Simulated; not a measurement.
**CsGa7: a short molecular-dynamics run**

A trajectory of CsGa7, a distorted structure with 16 atoms that was not relaxed first: 60 steps of 1.5 fs under a Nosé-Hoover thermostat at 300 K.

Method: DFT PBE, plane waves, PAW, scalar-relativistic, no spin polarisation.

## Step 1: The structure to begin with

The cell holds 16 atoms (Cs2Ga14): a = 6.508 Å, b = 6.429 Å, c = 10.302 Å, α = 71.29°, β = 109.06°, γ = 118.72°.

Structure file:

```cif
data_structure
_symmetry_space_group_name_H-M 'P 1'
_symmetry_Int_Tables_number 1
_cell_length_a 6.5082
_cell_length_b 6.4292
_cell_length_c 10.3024
_cell_angle_alpha 71.290
_cell_angle_beta 109.065
_cell_angle_gamma 118.723
_cell_volume 350.26
loop_
_atom_site_label
_atom_site_type_symbol
_atom_site_fract_x
_atom_site_fract_y
_atom_site_fract_z
_atom_site_occupancy
Ga1 Ga 0.44648 0.56421 0.36976 1
Ga2 Ga 0.55237 0.48980 0.64345 1
Ga3 Ga 0.19225 0.75979 0.21737 1
Ga4 Ga 0.20765 0.19596 0.24270 1
Ga5 Ga 0.80748 0.74282 0.22720 1
Ga6 Ga 0.82497 0.26927 0.76764 1
Ga7 Ga 0.18721 0.18982 0.75954 1
Ga8 Ga 0.83202 0.78878 0.79265 1
Ga9 Ga 0.81629 0.19995 0.05272 1
Ga10 Ga 0.82572 0.56083 0.08165 1
Ga11 Ga 0.41403 0.23556 0.01907 1
Ga12 Ga 0.22620 0.82702 0.96991 1
Ga13 Ga 0.56156 0.84467 0.93700 1
Ga14 Ga 0.19690 0.39148 0.98186 1
Cs1 Cs 0.79689 0.17366 0.41231 1
Cs2 Cs 0.21103 0.82686 0.59059 1
```

## Step 2: The run

The input, input.yaml:

```yaml
crystal:
  lattice:
    - [6.507238, 0.09494, -0.056715]
    - [-3.171399, 5.59248, 0.040619]
    - [-3.309157, 1.853221, 9.578903]
  atoms:
    - { symbol: Ga, position: [0.446479, 0.564208, 0.369761] }
    - { symbol: Ga, position: [0.552371, 0.489798, 0.643448] }
    - { symbol: Ga, position: [0.192252, 0.759788, 0.217374] }
    - { symbol: Ga, position: [0.207651, 0.195963, 0.242702] }
    - { symbol: Ga, position: [0.807477, 0.742822, 0.227195] }
    - { symbol: Ga, position: [0.82497, 0.269266, 0.767638] }
    - { symbol: Ga, position: [0.187212, 0.189815, 0.759537] }
    - { symbol: Ga, position: [0.832023, 0.788777, 0.79265] }
    - { symbol: Ga, position: [0.816294, 0.199951, 0.052723] }
    - { symbol: Ga, position: [0.825723, 0.560832, 0.081651] }
    - { symbol: Ga, position: [0.414031, 0.23556, 0.019072] }
    - { symbol: Ga, position: [0.226198, 0.827024, 0.969907] }
    - { symbol: Ga, position: [0.561555, 0.844672, 0.937002] }
    - { symbol: Ga, position: [0.196904, 0.391484, 0.98186] }
    - { symbol: Cs, position: [0.796891, 0.173659, 0.412312] }
    - { symbol: Cs, position: [0.211027, 0.826856, 0.590592] }
kpoints:
  mp_grid: { grid: [3, 3, 2] }
magnetization:
  spin_polarized: false
scf:
  occupations: { method: gaussian, width: 0.1 }
hamiltonian:
  pseudopotentials: { kind: paw }
  xc: pbe
basis:
  ecutwfc: 420
md:
  timestep: 1.5
  n_steps: 60
  ensemble: nvt_nose_hoover
  temperature: 300.0
  initial_velocities: maxwell_boltzmann
  seed: 555772
```

Launch:

```sh
$ dft run input.yaml --threads 2 --pin off --max-ram 2560MiB --backend cpu --events-out ev --progress --plain --runs-dir out
```

What it wrote, shortened:

```text
Warning: md: disabling space-group detection — thermal motion breaks the input geometry's symmetry, so no spatial operation reduces the k-mesh or symmetrises the density; time reversal is kept, so that k and −k are solved as one point where they differ and the mesh holds both, and exact [...]
Warning: RAYON_NUM_THREADS=2 ignored (pool sized by the plan → 2); use --threads N
[...]
Pseudopotentials: kind: paw
Pseudopotential: Ga, paw, valence charge 13, recommended cutoff 420 eV (normal), Ga.paw
Pseudopotential: Cs, paw, valence charge 9, recommended cutoff 420 eV (normal), Cs.paw
Functional definition: PBE
[...]
Crystal: 16 atoms, lattice volume = 350.257 Å³
Basis set: ecut = 420 eV, 6815 PW (Γ), exchange–correlation on 90×90×144 points (8 copies of the dense FFT grid, shifted against one another)
Bands: 120, of which v1, the nominal top of the filled ones, is band 100 counted from 1 (99 counted from 0)
Symmetry: 1 space group operations
k-points: 10 of 18 (time reversal used)
[...]
SCF iter   1: F=—  HF=-64301.634469 eV  |F-HF|=—  |Δ(HF+E_count)|=         —  Δρ=2.09e-3  dr2=3.21e-2  ethr=1.77e-3  ⟨swp⟩=6.5  Hψ=5224  notcnv=0  defer=16
[...]
md step     0: t =     0.00 fs  T =   300.0 K  F+E_penalty+E_count = -64301.62892784 eV  E_kin = 0.581670 eV  conserved = -64301.04725784 eV  (9 SCF iters)
[...]
md step     3: t =     4.50 fs  T =   415.8 K  F+E_penalty+E_count = -64301.85440217 eV  E_kin = 0.806278 eV  conserved = -64301.04800709 eV  (6 SCF iters)
md step     4: t =     6.00 fs  T =   492.1 K  F+E_penalty+E_count = -64302.00307564 eV  E_kin = 0.954184 eV  conserved = -64301.04850760 eV  (6 SCF iters)
```

## Step 3: The log goes on

The log, continued, shortened:

```text
md step     5: t =     7.50 fs  T =   581.0 K  F+E_penalty+E_count = -64302.17654497 eV  E_kin = 1.126493 eV  conserved = -64301.04904792 eV  (3 SCF iters)
[...]
md step    19: t =    28.50 fs  T =  1331.0 K  F+E_penalty+E_count = -64303.90149459 eV  E_kin = 2.580597 eV  conserved = -64301.05047712 eV  (3 SCF iters)
[...]
md step    33: t =    49.50 fs  T =   845.9 K  F+E_penalty+E_count = -64303.60991573 eV  E_kin = 1.640163 eV  conserved = -64301.04981143 eV  (3 SCF iters)
[...]
md step    47: t =    70.50 fs  T =   695.9 K  F+E_penalty+E_count = -64303.63793379 eV  E_kin = 1.349209 eV  conserved = -64301.04980668 eV  (3 SCF iters)
[...]
md step    59: t =    88.50 fs  T =   846.8 K  F+E_penalty+E_count = -64304.17970968 eV  E_kin = 1.641793 eV  conserved = -64301.05023356 eV  (3 SCF iters)
[...]
md step    60: t =    90.00 fs  T =   856.9 K  F+E_penalty+E_count = -64304.22528810 eV  E_kin = 1.661417 eV  conserved = -64301.05027672 eV  (6 SCF iters)
SCF converged after 6 iterations
Free energy (F): -64304.225288 eV
[...]
E sigma→0 (E₀):  -64304.220213 eV
Entropy (-TS):   -0.010150 eV (-0.634 meV/atom)
Fermi energy:    9.215618 eV
[...]
--- Forces (eV/Å), atoms counted from 1 ---
  atom   1  Ga    -0.88130047    -0.18682818    -0.56985459
  atom   2  Ga    -0.34728859    -0.36328196     0.22432043
  atom   3  Ga    -0.01902329    -1.29331267    -0.17799470
  atom   4  Ga     0.00520177     0.70615742     0.13182792
  atom   5  Ga     0.99719458    -1.06365447     0.31886384
  atom   6  Ga    -0.28303611    -0.26603288     0.05351025
  atom   7  Ga     0.11150649     0.00693645     0.20833999
  atom   8  Ga     0.63866138     0.07322895    -0.25818165
[...]
--- MD trajectory: 60 steps, t = 0.0 → 90.0 fs ---
  final state: T = 856.9 K   F+E_penalty+E_count = -64304.22528810 eV   E_kin = 1.661417 eV
  conserved energy: peak-to-peak 3.788e-3 eV (2.368e-4 eV/atom) over 90.0 fs
```

Run time: 17 min. Hardware: 2 threads of Arm Neoverse V2, shared host; peak memory 1.2 GiB.

## Step 4: Frames and traces

The trajectory, every 4 steps (energies from step 0); msd is the mean square displacement from the start, the centre of mass held:

| time (fs) | T (K) | potential energy change (meV/atom) | conserved energy change (meV/atom) | msd Ga (Å²) | msd Cs (Å²) |
| --- | --- | --- | --- | --- | --- |
| 0.0 | 300 | 0.0 | 0.00 | 0.000 | 0.000 |
| 6.0 | 492 | -23.4 | -0.08 | 0.000 | 0.000 |
| 12.0 | 877 | -70.6 | -0.20 | 0.003 | 0.000 |
| 18.0 | 1200 | -112.3 | -0.24 | 0.008 | 0.000 |
| 24.0 | 1340 | -135.6 | -0.22 | 0.016 | 0.001 |
| 30.0 | 1311 | -142.6 | -0.20 | 0.028 | 0.001 |
| 36.0 | 1182 | -139.6 | -0.18 | 0.043 | 0.002 |
| 42.0 | 1021 | -132.5 | -0.17 | 0.059 | 0.002 |
| 48.0 | 876 | -125.3 | -0.16 | 0.075 | 0.003 |
| 54.0 | 770 | -120.3 | -0.16 | 0.090 | 0.003 |
| 60.0 | 707 | -118.7 | -0.16 | 0.103 | 0.004 |
| 66.0 | 686 | -121.0 | -0.16 | 0.114 | 0.005 |
| 72.0 | 703 | -127.6 | -0.16 | 0.123 | 0.006 |
| 78.0 | 749 | -137.9 | -0.17 | 0.129 | 0.006 |
| 84.0 | 808 | -150.2 | -0.18 | 0.134 | 0.007 |
| 90.0 | 857 | -162.3 | -0.19 | 0.139 | 0.008 |

time (fs), T (K) and a bar:
```
      0.0        300 
      4.5        416 ###
      7.5        581 ########
     12.0        877 #################
     15.0       1058 ######################
     19.5       1253 ###########################
     24.0       1340 ##############################
     27.0       1343 ##############################
     31.5       1286 ############################
     34.5       1220 ##########################
     39.0       1102 #######################
     43.5        982 ####################
     46.5        909 ##################
     51.0        818 ###############
     55.5        750 #############
     58.5        719 ############
     63.0        692 ###########
     66.0        686 ###########
     70.5        696 ###########
     75.0        724 ############
     78.0        749 #############
     82.5        793 ##############
     85.5        822 ###############
     90.0        857 ################
```

Pair distribution over the second half of the run:

| r (Å) | g Ga–Ga |
| --- | --- |
| 0.68 | 0.00 |
| 0.84 | 0.00 |
| 1.00 | 0.00 |
| 1.16 | 0.00 |
| 1.32 | 0.00 |
| 1.48 | 0.00 |
| 1.64 | 0.00 |
| 1.80 | 0.00 |
| 1.96 | 0.00 |
| 2.12 | 0.00 |
| 2.28 | 1.19 |
| 2.44 | 2.82 |
| 2.60 | 3.44 |

## Step 5: Positions and forces

Extended XYZ, with forces in eV/Å:

```xyz
16
Lattice="6.507 0.095 -0.057 -3.171 5.592 0.041 -3.309 1.853 9.579" Properties=species:S:1:pos:R:3:forces:R:3 pbc="T T T" time_fs=15.0 T=1058 dE=-1.4954
Ga   -0.063    3.876    3.549    0.858   -0.302    0.508
Ga   -0.052    4.005    6.171    0.102   -0.492   -0.557
Ga   -1.862    4.677    2.153    0.404    1.436    0.580
Ga   -0.050    1.595    2.344    0.199   -0.528   -0.130
Ga    2.073    4.677    2.134   -1.535    1.059    0.693
Ga    1.990    3.022    7.334   -0.266   -0.565    0.286
Ga   -1.888    2.506    7.244    0.079    0.743    0.269
Ga    0.222    6.008    7.601   -0.976   -0.159    0.086
Ga    4.497    1.265    0.459    0.839   -1.300    0.636
Ga    3.354    3.299    0.671   -0.421    1.047   -1.257
Ga    1.965    1.346    0.194    1.859   -1.762    1.028
Ga   -4.389    6.364    9.323   -1.447   -0.102   -0.274
Ga   -2.104    6.536    8.981    2.374   -0.210   -0.542
Ga   -3.267    4.097    9.402   -2.156    1.292   -1.383
Cs    3.255    1.810    3.899   -0.135    0.009    0.341
Cs   -3.211    5.726    5.679    0.222   -0.167   -0.285
16
Lattice="6.507 0.095 -0.057 -3.171 5.592 0.041 -3.309 1.853 9.579" Properties=species:S:1:pos:R:3:forces:R:3 pbc="T T T" time_fs=30.0 T=1311 dE=-2.2814
Ga    0.005    3.859    3.573    0.373   -0.267    0.490
Ga   -0.013    4.010    6.173    0.074   -0.349   -0.438
Ga   -1.834    4.727    2.220   -0.240    0.877    0.045
Ga   -0.021    1.608    2.363    0.240   -0.527   -0.519
Ga    1.954    4.733    2.129   -0.164    0.361    0.143
Ga    1.998    3.019    7.358   -0.246   -0.454    0.022
Ga   -1.876    2.548    7.224   -0.021    0.515    0.613
Ga    0.128    6.051    7.626   -0.454   -0.184   -0.615
Ga    4.515    1.199    0.472    1.216   -0.885    1.054
Ga    3.370    3.262    0.547   -0.686    2.021    0.194
Ga    2.104    1.246    0.250   -1.864   -0.778    0.328
Ga   -4.460    6.285    9.326   -0.587    1.192   -0.495
Ga   -2.012    6.550    8.968    0.818   -0.680   -0.423
Ga   -3.392    4.203    9.353    1.443   -0.863   -0.520
Cs    3.239    1.809    3.892   -0.069    0.146    0.345
Cs   -3.216    5.711    5.674    0.165   -0.126   -0.223
16
Lattice="6.507 0.095 -0.057 -3.171 5.592 0.041 -3.309 1.853 9.579" Properties=species:S:1:pos:R:3:forces:R:3 pbc="T T T" time_fs=45.0 T=945 dE=-2.0603
Ga    0.078    3.836    3.609   -0.202   -0.281    0.320
Ga    0.024    4.005    6.162    0.018   -0.201   -0.208
Ga   -1.814    4.798    2.284   -0.365    0.374   -0.196
Ga    0.013    1.604    2.365    0.225   -0.381   -0.695
Ga    1.840    4.796    2.131    0.693   -0.148    0.069
Ga    1.998    3.003    7.382   -0.211   -0.294   -0.227
Ga   -1.866    2.600    7.224   -0.132    0.311    0.799
Ga    0.030    6.084    7.629    0.483   -0.295   -1.632
Ga    4.567    1.115    0.513    1.002    0.388    1.062
Ga    3.365    3.283    0.438   -0.967    0.928    1.167
Ga    2.184    1.132    0.313   -2.391    0.040    0.224
Ga   -4.543    6.248    9.314    0.011    2.188   -0.679
Ga   -1.905    6.543    8.944   -0.778   -0.952   -0.051
Ga   -3.470    4.278    9.291    2.498   -1.883   -0.141
Cs    3.223    1.810    3.891    0.021    0.278    0.345
Cs   -3.217    5.696    5.666    0.094   -0.072   -0.156
16
Lattice="6.507 0.095 -0.057 -3.171 5.592 0.041 -3.309 1.853 9.579" Properties=species:S:1:pos:R:3:forces:R:3 pbc="T T T" time_fs=60.0 T=707 dE=-1.8984
Ga    0.138    3.807    3.651   -0.600   -0.299    0.016
Ga    0.058    3.994    6.146   -0.093   -0.135    0.038
Ga   -1.807    4.873    2.336   -0.282   -0.197   -0.226
Ga    0.050    1.590    2.347    0.187   -0.063   -0.601
Ga    1.757    4.848    2.135    1.074   -0.810    0.371
Ga    1.991    2.981    7.396   -0.235   -0.191   -0.321
Ga   -1.861    2.657    7.247   -0.155    0.201    0.779
Ga   -0.044    6.106    7.584    1.414   -0.434   -2.344
Ga    4.641    1.051    0.580    0.279    1.497    0.281
Ga    3.332    3.329    0.375   -0.876   -0.399    1.754
Ga    2.188    1.032    0.376   -1.528    1.220    0.312
Ga   -4.616    6.275    9.282    0.585    1.325   -0.891
Ga   -1.832    6.511    8.922   -2.116   -0.611    0.527
Ga   -3.469    4.293    9.231    2.190   -1.461    0.069
Cs    3.208    1.816    3.896    0.129    0.374    0.345
Cs   -3.217    5.680    5.657    0.027   -0.016   -0.109
16
Lattice="6.507 0.095 -0.057 -3.171 5.592 0.041 -3.309 1.853 9.579" Properties=species:S:1:pos:R:3:forces:R:3 pbc="T T T" time_fs=75.0 T=724 dE=-2.1174
Ga    0.176    3.771    3.689   -0.800   -0.270   -0.346
Ga    0.086    3.980    6.132   -0.227   -0.191    0.217
Ga   -1.808    4.936    2.377   -0.143   -0.817   -0.184
Ga    0.089    1.576    2.313    0.129    0.368   -0.294
Ga    1.712    4.871    2.150    1.103   -1.333    0.633
Ga    1.978    2.954    7.400   -0.300   -0.193   -0.201
Ga   -1.861    2.716    7.291   -0.067    0.118    0.573
Ga   -0.072    6.113    7.476    1.366   -0.314   -1.728
Ga    4.718    1.035    0.649   -0.432    1.907   -0.757
Ga    3.277    3.361    0.367   -0.202   -0.848    1.672
Ga    2.147    0.975    0.444   -0.473    2.125    0.429
Ga   -4.668    6.336    9.227    0.724   -0.373   -1.011
Ga   -1.825    6.463    8.915   -2.283   -0.087    0.539
Ga   -3.403    4.264    9.177    1.388   -0.547    0.207
Cs    3.197    1.827    3.905    0.249    0.418    0.334
Cs   -3.216    5.666    5.646   -0.030    0.038   -0.082
16
Lattice="6.507 0.095 -0.057 -3.171 5.592 0.041 -3.309 1.853 9.579" Properties=species:S:1:pos:R:3:forces:R:3 pbc="T T T" time_fs=90.0 T=857 dE=-2.5964
Ga    0.188    3.730    3.715   -0.881   -0.187   -0.570
Ga    0.106    3.961    6.126   -0.347   -0.363    0.224
Ga   -1.814    4.971    2.410   -0.019   -1.293   -0.178
Ga    0.130    1.574    2.273    0.005    0.706    0.132
Ga    1.702    4.855    2.182    0.997   -1.064    0.319
Ga    1.957    2.922    7.398   -0.283   -0.266    0.054
Ga   -1.862    2.774    7.349    0.112    0.007    0.208
Ga   -0.059    6.111    7.325    0.639    0.073   -0.258
Ga    4.778    1.075    0.692   -0.899    1.372   -1.162
Ga    3.220    3.367    0.409    0.462   -0.537    1.117
Ga    2.093    0.984    0.520    0.233    1.801    0.250
Ga   -4.695    6.385    9.146    0.488   -1.073   -0.695
Ga   -1.885    6.416    8.925   -1.338    0.350    0.116
Ga   -3.301    4.220    9.133    0.541   -0.015    0.235
Cs    3.191    1.844    3.920    0.357    0.406    0.289
Cs   -3.216    5.654    5.635   -0.067    0.083   -0.080
```

## Step 6: Results

| quantity | value |
| --- | --- |
| length | 60 steps of 1.5 fs |
| temperature, first and last step | 300 and 857 K |
| temperature, second half | mean 769 K, from 686 to 945 K |
| potential energy, second half | -131 meV/atom from the start |
| largest change of the conserved energy | 0.24 meV/atom |
| mean square displacement, second half | Ga 0.111, Cs 0.005 Å² |

What this shows: Against a set 300 K the second half averages 769 K with a spread of 71 K (in equilibrium 16 atoms would scatter by about 63 K, over a far longer run); the potential energy of that half lies 131 meV/atom under the start, so the atoms have moved to lower-lying arrangements, and the energy set free heats the cell. The conserved energy strays from its start by at most 0.24 meV/atom, 0.2 % of the mean kinetic energy, so a step of 1.5 fs is short enough over this time. No atom gets farther than 0.58 Å from its start, with the drift of the whole removed, against a typical distance of 2.4 Å between sites at the start. Averages from a run of 90 fs with 16 atoms are rough.
